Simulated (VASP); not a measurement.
# PbO: G0W0, by functional

PbO, P4/nmm (no. 129), 4 atoms in the cell.

| Functional | Quasiparticle gap on the mesh (eV) | Gap of the starting point on the mesh (eV) | Quasiparticle gap at the zone centre (eV) | Starting gap at the zone centre (eV) | Correction of the gap between the band edges on the mesh (eV) |
|---|---|---|---|---|---|
| LDA | 1.52 | 1.08 | 2.90 | 2.37 | 0.44 |
| PBE | 1.43 | 1.14 | 2.84 | 2.43 | 0.29 |
| PBEsol | 1.50 | 1.08 | 2.90 | 2.37 | 0.42 |
| r2SCAN | 1.62 | 1.44 | 3.09 | 2.84 | 0.18 |
| HSE06 | 1.92 | 1.87 | 3.49 | 3.38 | 0.05 |
| PBE0 | 2.29 | 2.62 | 3.86 | 4.14 | -0.33 |
| SCAN | 1.49 | 1.22 | 2.96 | 2.66 | 0.28 |
| RPBE | 1.43 | 1.20 | 2.85 | 2.48 | 0.23 |

Limits: spin-orbit coupling is left out, which can change the gap by several tenths of an eV or more with Pb; the gaps are those between levels on the mesh, so a band edge that lies off it isn't seen.

## Input of the first row

INCAR.step1:
```
PREC = Accurate
ENCUT = 500
ISMEAR = 0
SIGMA = 0.05
LASPH = True
LREAL = False
GGA = CA
ALGO = Normal
EDIFF = 1E-8
NELM = 150
LWAVE = True
LCHARG = False
```

INCAR.step2, as INCAR.step1 but for:
```
- ALGO = Normal
- NELM = 150
+ ALGO = Exact
+ NELM = 1
+ ISTART = 1
+ NBANDS = 288
+ LOPTICS = True
```

INCAR.step3:
```
PREC = Accurate
ENCUT = 500
ISMEAR = 0
SIGMA = 0.05
LASPH = True
LREAL = False
GGA = CA
ALGO = EVGW0
NBANDS = 288
NBANDSGW = 26
ENCUTGW = 130
NOMEGA = 96
PRECFOCK = Fast
ISTART = 1
LWAVE = False
LCHARG = False
NELMGW = 1
OMEGAMAX = 20
```

KPOINTS:
```
k-points
0
Gamma
  2 2 2
```

POSCAR:
```
PbO
1.0
    3.9900000000      0.0000000000      0.0000000000
    0.0000000000      3.9900000000      0.0000000000
    0.0000000000      0.0000000000      5.0100000000
Pb O
2 2
Direct
    0.5000000000      0.0000000000      0.7600000000
    0.0000000000      0.5000000000      0.2400000000
    0.5000000000      0.5000000000      0.0000000000
    0.0000000000      0.0000000000      0.0000000000
```

Commands (each step's output is kept before the next begins):
```
cat potpaw_LDA.64/Pb_d_GW/POTCAR potpaw_LDA.64/O_GW/POTCAR > POTCAR
cp INCAR.step1 INCAR
mpirun -np 4 vasp_std > vasp.out
cp INCAR.step2 INCAR
mpirun -np 4 vasp_std > vasp.out
cp INCAR.step3 INCAR
mpirun -np 4 vasp_std > vasp.out
```

Changes of the last row against the first:
```
(all steps)
- GGA = CA
+ GGA = RP
- cat potpaw_LDA.64/Pb_d_GW/POTCAR potpaw_LDA.64/O_GW/POTCAR > POTCAR
+ cat potpaw_PBE.64/Pb_d_GW/POTCAR potpaw_PBE.64/O_GW/POTCAR > POTCAR
```

VASP 6.6.1 took 199 s on 4 cores (Intel Xeon Platinum 8259CL @ 2.50GHz (Skylake/Cascade Lake)), a shared host.
